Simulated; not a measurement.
Trial structure of Mg₃ZnS₄, not yet relaxed:

```yaml
crystal:
  lattice:
    - [-2.71490, 2.71490, 5.42980]
    - [2.71490, -2.71490, 5.42980]
    - [2.71490, 2.71490, -5.42980]
  atoms:
    - { symbol: Mg, position: [0.75000, 0.25000, 0.50000] }
    - { symbol: Mg, position: [0.25000, 0.75000, 0.50000] }
    - { symbol: Mg, position: [0.50000, 0.50000, 0.00000] }
    - { symbol: Zn, position: [0.00000, 0.00000, 0.00000] }
    - { symbol: S, position: [0.50000, 0.00000, 0.50000] }
    - { symbol: S, position: [0.00000, 0.50000, 0.50000] }
    - { symbol: S, position: [0.25000, 0.25000, 0.00000] }
    - { symbol: S, position: [0.75000, 0.75000, 0.00000] }
```

Level of theory: DFT PBE, scalar-relativistic, plane waves, PAW. Cutoff 420 eV; k points 4×4×4 on the computed 8-atom cell (Γ-centred); Gaussian smearing, width 0.10 eV; no spin polarisation.

Energies over the elements count from the elements' standard structures at the same level, with no fitted energy shifts.

Q: How far from equilibrium is it?

A: The pressure is -7.5 GPa (the mean over three directions, positive in compression), the largest force is 0.18 eV/Å, and the energy is −1.14 eV/atom against the elements. The shortest distance is 2.71 Å.

Q: How much does it gain on relaxing, and where does it end?

A: Relaxing gains about 0.07 eV/atom in 11 ionic steps and ends at −1.202 eV/atom on the finer mesh. The symmetry stays I4/mmm (No. 139). The volume per atom shrinks by 12.1 %, from 20.0 to 17.6 Å³. The shortest distance goes from 2.71 Å (Mg–S and Zn–S) to 2.55 Å (Zn–S). Conventional cell: a = 5.206 Å, c = 10.385 Å. Around Mg on a site of symmetry -4m2 lie 6 S at 2.60 Å; Zn is surrounded by 6 S at 2.55–2.60 Å; S on a site of symmetry mmm has 4 Mg at 2.60 Å and 2 Zn at 2.60 Å; 2 more sites not described.

The last run used an 8×8×8 mesh for its 8-atom cell and Gaussian smearing of 0.02 eV. The reference form of S is held partly by dispersion forces, which this level lacks. The relaxation can't lower the symmetry of the start. Symmetry constrained the relaxation, so the result can be a saddle point. Another cell of Mg3ZnS4 relaxed alike, in P-43m, lies 67 meV/atom lower, so this cell isn't the stable form at this level.

Wall times with 8 atoms in the input, where recorded: PBE single point, 4 s; PBE cell relaxation (4 runs), 13 to 44 s each. They ran on one thread of Intel Xeon 6975P-C (Granite Rapids). Launch command: `dft run input.yaml --threads 1 --pin off --max-ram 2560MiB --backend cpu --events-out ev --progress --plain --runs-dir out`. This isn't a like-for-like benchmark. The hosts were shared with other jobs. The program was a development build.
